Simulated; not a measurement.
# NiF2, rutile type: two electronic states of one cell

An SCF can end in more than one state. Here NiF2, rutile type, a borrowed structure type, volume estimated, is run from each state found earlier: which lies lowest, and what else changes?

Computed, not measured: unnamed code, DFT, r2SCAN, plane waves, PAW.

## (1) Geometry

It takes space group P4_2/mnm (No. 136, tetragonal). Conventional cell: a = 4.625 Å, b = 4.625 Å, c = 3.040 Å, α = 90.00°, β = 90.00°, γ = 90.00°. Ni (site symmetry mmm) is surrounded by 6 F at 1.99 Å. F (site symmetry m2m) is surrounded by 3 Ni at 1.99 Å.

Its coordinates follow in the input file.

The states: A, Ni1 down, Ni2 down (collinear spin); B, Ni1 down, Ni2 up (collinear spin). Each run reads its own saved solution as saved_state.

## (2) State A: the run

input.yaml

```yaml
crystal:
  lattice:
    - [4.62464217, 0.0, 0.0]
    - [0.0, 4.62464217, 0.0]
    - [0.0, 0.0, 3.04001628]
  atoms:
    - { symbol: Ni, position: [0.0, 0.0, 0.0], spin: -1.0 }
    - { symbol: Ni, position: [0.5, 0.5, 0.5], spin: -1.0 }
    - { symbol: F, position: [0.304, 0.304, 0.0] }
    - { symbol: F, position: [0.696, 0.696, 0.0] }
    - { symbol: F, position: [0.804, 0.196, 0.5] }
    - { symbol: F, position: [0.196, 0.804, 0.5] }
kpoints:
  mp_grid: { grid: [5, 5, 8], shift: [0, 0, 0] }
magnetization:
  spin_polarized: true
scf:
  occupations: { method: fermi_dirac }
  lower_state_search: "off"
  max_iter: 200
hamiltonian:
  pseudopotentials: { kind: paw }
  xc: r2scan
basis:
  ecutwfc: 500
  fft_grid_basis: typed
output:
  forces: true
  stress: true
  eigenvalues: true
  bader: true
  populations: true
  elf: true
  write_potential: true
  volumetric_format: npy
  dos:
    e_range: [-12, 8]
    de: 0.05
    projected: { site_lists: { F: [F], Ni: [Ni] } }
checkpoint:
  read: saved_state
```

What it wrote (excerpt; [...] marks lines left out):

```text
Warning: RAYON_NUM_THREADS=1 ignored (pool sized by the plan → 1); use --threads N
[...]
Pseudopotentials: kind: paw
Pseudopotential: Ni, paw, valence charge 18, recommended cutoff 500 eV (meta_gga), Ni.paw
Pseudopotential: F, paw, valence charge 7, recommended cutoff 500 eV (meta_gga), F.paw
Functional definition: r2SCAN
[...]
Crystal: 6 atoms, lattice volume = 65.018 Å³
Basis set: ecut = 500 eV, 1679 PW (Γ), exchange–correlation on 144×144×96 points (64 copies of the dense FFT grid, shifted against one another)
Bands: 40, of which v1, the nominal top of the filled ones, is band 32 counted from 1 (31 counted from 0)
Symmetry: 16 space group operations
Space group: P42/mnm (ITA 136), of the structure as read, at distance tolerance 4.0e-5 Å
Magnetic group: BNS 136.495 (UNI 1155), of the structure as read, at distance tolerance 4.0e-5 Å
k-points: 30 of 200
[...]
Starting moments: Σ|m| = 2 μB on 2 of 6 sites; this step starts from the density that it was given
[...]
SCF iter   1: F=-14931.367677 eV  HF=-14929.124710 eV  |F-HF|=2.24e0  |Δ(HF+E_count)|=         —  Δρ=4.46e-2 (↑4.46e-2 ↓7.56e-3)  dr2=7.11e-2  dr2_τ=3.32e-2  dr2_m=3.23e-1  M=-4.000 μB ∫|m|=4.093 μB  β_m=0.30  ethr=1.11e-4  ⟨swp⟩=2.0  Hψ=12389  notcnv=0
[...]
spin=Collinear: Resta preconditioning applied to the charge; magnetization (m = ρ↑ − ρ↓) channel mixes plain (no charge-response kernel on spin).
[...]
Free energy (F): -14931.459612 eV
[...]
E sigma→0 (E₀):  -14931.459611 eV
Entropy (-TS):   -0.000001 eV (-0.000 meV/atom)
Fermi energy:    8.165085 eV
[...]
--- Forces (eV/Å), atoms counted from 1 ---
  atom   1  Ni     0.00000000    -0.00000000     0.00000000
  atom   2  Ni     0.00000000     0.00000000     0.00000000
  atom   3  F     -0.07322960    -0.07322960     0.00000000
  atom   4  F      0.07322960     0.07322960     0.00000000
  atom   5  F     -0.07322960     0.07322960     0.00000000
  atom   6  F      0.07322960    -0.07322960     0.00000000
[...]
--- Stress (GPa, compression-positive) ---
        2.397224       0.000000       0.000000
        0.000000       2.397224       0.000000
        0.000000       0.000000       4.326429
  P = ⅓ Tr σ = 3.0403 GPa (30.403 kbar)
--- Band table (eV; the first three rows and the last of 60) ---
[...]
--- Löwdin populations: 6 sites ---
  site symbol       q [e]    m [muB]
     0     Ni     16.6186    -1.7403
     1     Ni     16.6186    -1.7403
     2      F      7.6457    -0.1285
     3      F      7.6457    -0.1285
     4      F      7.6457    -0.1285
     5      F      7.6457    -0.1285
  spilling = 0.002811 (of n_electrons = 64.000000)
--- Bader charges: 6 sites ---
  site symbol  charge [e]  shift [e]    m [muB]
     0     Ni      1.4862     0.0073    -1.7809
     1     Ni      1.4862     0.0073    -1.7809
     2      F     -0.7431     0.0036    -0.1096
     3      F     -0.7431     0.0036    -0.1096
     4      F     -0.7431     0.0036    -0.1096
     5      F     -0.7431     0.0036    -0.1096
  estimated error of the sums over rays = 2.1e-4 e
```

It took 90 s on 1 thread of an x86-64 CPU, shared host; peak memory 0.67 GiB.

## (3) What state A looks like

Counts of states in windows (eV from the Fermi level; tetrahedra), total and projected:

| from | to | total | up | down | F p | Ni d |
| --- | --- | --- | --- | --- | --- | --- |
| -10.0 | -9.0 | 0.01 | 0.00 | 0.01 | 0.01 | 0.00 |
| -9.0 | -8.0 | 2.51 | 0.72 | 1.80 | 1.99 | 0.31 |
| -8.0 | -7.0 | 5.78 | 2.33 | 3.44 | 4.50 | 1.09 |
| -7.0 | -6.0 | 7.15 | 3.99 | 3.16 | 6.22 | 0.79 |
| -6.0 | -5.0 | 6.14 | 3.27 | 2.88 | 5.50 | 0.59 |
| -5.0 | -4.0 | 2.40 | 1.68 | 0.71 | 2.31 | 0.08 |
| -4.0 | -3.0 | 3.08 | 0.00 | 3.08 | 0.30 | 2.73 |
| -3.0 | -2.0 | 7.21 | 1.19 | 6.03 | 1.26 | 5.89 |
| -2.0 | -1.0 | 5.70 | 4.82 | 0.89 | 0.77 | 4.90 |
| -1.0 | 0.0 | 0.00 | 0.00 | 0.00 | 0.00 | 0.00 |
| 0.0 | 1.0 | 0.00 | 0.00 | 0.00 | 0.00 | 0.00 |
| 1.0 | 2.0 | 1.95 | 1.95 | 0.00 | 0.12 | 1.75 |
| 2.0 | 3.0 | 2.05 | 2.05 | 0.00 | 0.32 | 1.71 |
| 3.0 | 4.0 | 0.10 | 0.03 | 0.06 | 0.01 | 0.00 |
| 4.0 | 5.0 | 0.28 | 0.11 | 0.17 | 0.02 | 0.00 |

On the mesh the valence top lies at -1.26 eV and the conduction bottom at 1.23 eV on this scale.

Gathered by element (positive charge: electrons given up): Löwdin charges also hold the electrons that the projection spills.

| element | atoms | Bader charge (e) | Bader volume (Å³) | Löwdin charge (e) | Bader moment, size (μB) |
| --- | --- | --- | --- | --- | --- |
| Ni | 2 | +1.49 | 8.6 | +1.38 | 1.78 |
| F | 4 | -0.74 | 12.0 | -0.65 | 0.11 |

Löwdin charges rest on a small set of atomic orbitals that misses 0.3 % of the electrons, so they need not add up to the cell's charge and can differ from Bader's even in sign.

The main site moments: Ni1 down, Ni2 down.

## (4) Run from state B

Changes to input.yaml since step 2:

```diff
@@ -6,4 +6,4 @@
   atoms:
-    - { symbol: Ni, position: [0.0, 0.0, 0.0], spin: -1.0 }
-    - { symbol: Ni, position: [0.5, 0.5, 0.5], spin: -1.0 }
+    - { symbol: Ni, position: [0.0, 0.0, 0.0], spin: -4.51 }
+    - { symbol: Ni, position: [0.5, 0.5, 0.5], spin: -2.4 }
     - { symbol: F, position: [0.304, 0.304, 0.0] }
@@ -14,2 +14,16 @@
   mp_grid: { grid: [5, 5, 8], shift: [0, 0, 0] }
+  band_path:
+    path:
+      - [0.0, 0.0, 0.0]
+      - [0.0, 0.5, 0.0]
+      - [0.5, 0.5, 0.0]
+      - [0.0, 0.0, 0.0]
+      - [0.0, 0.0, 0.5]
+      - [0.0, 0.5, 0.5]
+      - [0.5, 0.5, 0.5]
+      - [0.0, 0.0, 0.5]
+      - [0.0, 0.5, 0.0]
+      - [0.0, 0.5, 0.5]
+      - [0.5, 0.5, 0.0]
+    npoints: 6
 magnetization:
```

What it wrote (excerpt; [...] marks lines left out):

```text
Warning: RAYON_NUM_THREADS=1 ignored (pool sized by the plan → 1); use --threads N
[...]
[... 4 set-up lines as earlier in the session ...]
[...]
Crystal: 6 atoms, lattice volume = 65.018 Å³
Basis set: ecut = 500 eV, 1679 PW (Γ), exchange–correlation on 144×144×96 points (64 copies of the dense FFT grid, shifted against one another)
Bands: 43, of which v1, the nominal top of the filled ones, is band 32 counted from 1 (31 counted from 0)
Symmetry: 8 space group operations
Space group: Cmmm (ITA 65), of the structure as read, at distance tolerance 4.0e-5 Å
Magnetic group: BNS 65.481 (UNI 579), of the structure as read, at distance tolerance 4.0e-5 Å
k-points: 45 of 200
[...]
Starting moments: Σ|m| = 6.91 μB on 2 of 6 sites; this step starts from the density that it was given
[...]
WARN: the starting moments were not kept: 1 of 2 ended reversed and 1 kept their direction, counting a site from 0.1 of the cell's largest site moment. The largest reversed, site 1 (counted from 0, in the order of the report's site_moments_mub), started with -2.4 μB and closes at +1.7e0 [...]
  atom   3  F     -0.09667459    -0.09667459     0.00000000
  atom   4  F      0.09667459     0.09667459     0.00000000
  atom   5  F     -0.09667480     0.09667480     0.00000000
  atom   6  F      0.09667480    -0.09667480     0.00000000
[...]
--- Stress (GPa, compression-positive) ---
        2.195920      -0.000001       0.000000
       -0.000001       2.195920       0.000000
        0.000000       0.000000       3.372301
  P = ⅓ Tr σ = 2.5880 GPa (25.880 kbar)
--- Band table (eV; the first three rows and the last of 90) ---
[...]
--- Löwdin populations: 6 sites ---
  site symbol       q [e]    m [muB]
     0     Ni     16.6274    -1.7111
     1     Ni     16.6274     1.7111
     2      F      7.6417     0.0446
     3      F      7.6417     0.0446
     4      F      7.6417    -0.0446
     5      F      7.6417    -0.0446
  spilling = 0.002784 (of n_electrons = 64.000000)
--- Bader charges: 6 sites ---
  site symbol  charge [e]  shift [e]    m [muB]
     0     Ni      1.4795     0.0073    -1.7436
     1     Ni      1.4795     0.0073     1.7436
     2      F     -0.7397     0.0036     0.0375
     3      F     -0.7397     0.0036     0.0375
     4      F     -0.7397     0.0036    -0.0375
     5      F     -0.7398     0.0036    -0.0375
  estimated error of the sums over rays = 2.0e-4 e
```

Wall time 1.9 min (1 thread of an x86-64 CPU, shared host); peak memory 0.74 GiB.

## (5) State B: levels and charges

Counts of states in windows (eV from the Fermi level; tetrahedra), total and projected:

| from | to | total | up | down | F p | Ni d |
| --- | --- | --- | --- | --- | --- | --- |
| -10.0 | -9.0 | 0.01 | 0.01 | 0.01 | 0.01 | 0.00 |
| -9.0 | -8.0 | 3.04 | 1.52 | 1.52 | 2.46 | 0.31 |
| -8.0 | -7.0 | 5.94 | 2.97 | 2.97 | 4.58 | 1.22 |
| -7.0 | -6.0 | 7.35 | 3.67 | 3.67 | 6.45 | 0.76 |
| -6.0 | -5.0 | 6.40 | 3.20 | 3.20 | 5.80 | 0.55 |
| -5.0 | -4.0 | 1.26 | 0.63 | 0.63 | 1.22 | 0.03 |
| -4.0 | -3.0 | 1.88 | 0.94 | 0.94 | 0.20 | 1.64 |
| -3.0 | -2.0 | 8.25 | 4.12 | 4.12 | 1.43 | 6.74 |
| -2.0 | -1.0 | 5.87 | 2.94 | 2.94 | 0.69 | 5.16 |
| -1.0 | 0.0 | 0.00 | 0.00 | 0.00 | 0.00 | 0.00 |
| 0.0 | 1.0 | 0.00 | 0.00 | 0.00 | 0.00 | 0.00 |
| 1.0 | 2.0 | 3.25 | 1.63 | 1.63 | 0.35 | 2.81 |
| 2.0 | 3.0 | 0.75 | 0.37 | 0.37 | 0.11 | 0.63 |
| 3.0 | 4.0 | 0.12 | 0.06 | 0.06 | 0.01 | 0.00 |
| 4.0 | 5.0 | 0.31 | 0.15 | 0.15 | 0.03 | 0.00 |

On the mesh the valence top lies at -1.59 eV and the conduction bottom at 1.49 eV on this scale.

Gathered by element (positive charge: electrons given up): Löwdin charges also hold the electrons that the projection spills.

| element | atoms | Bader charge (e) | Bader volume (Å³) | Löwdin charge (e) | Bader moment, size (μB) |
| --- | --- | --- | --- | --- | --- |
| Ni | 2 | +1.48 | 8.6 | +1.37 | 1.74 |
| F | 4 | -0.74 | 11.9 | -0.64 | 0.04 |

Löwdin charges rest on a small set of atomic orbitals that misses 0.3 % of the electrons, so they need not add up to the cell's charge and can differ from Bader's even in sign.

The main site moments: Ni1 down, Ni2 up.

## (6) Results

| state | free energy (meV/atom) | largest site moment (μB) | size of the net moment (μB/cell) | gap (eV) | pressure (GPa) | largest force (eV/Å) | SCF cycles |
| --- | --- | --- | --- | --- | --- | --- | --- |
| A | 11.3 | 1.73 | 4.00 | 2.49 | 3.0 | 0.10 | 13 |
| B | 0.0 | 1.70 | 0.00 | 3.04 | 2.6 | 0.14 | 12 |

**Reading.** State B wins by 11.3 meV per atom over A. Gaps that take in a band path and gaps read on the mesh alone aren't sampled alike. Every run converged, so convergence alone does not show that a state is the lowest.

Limits of this run: gaps of Fe, Co and Ni magnets can come out low on these datasets.
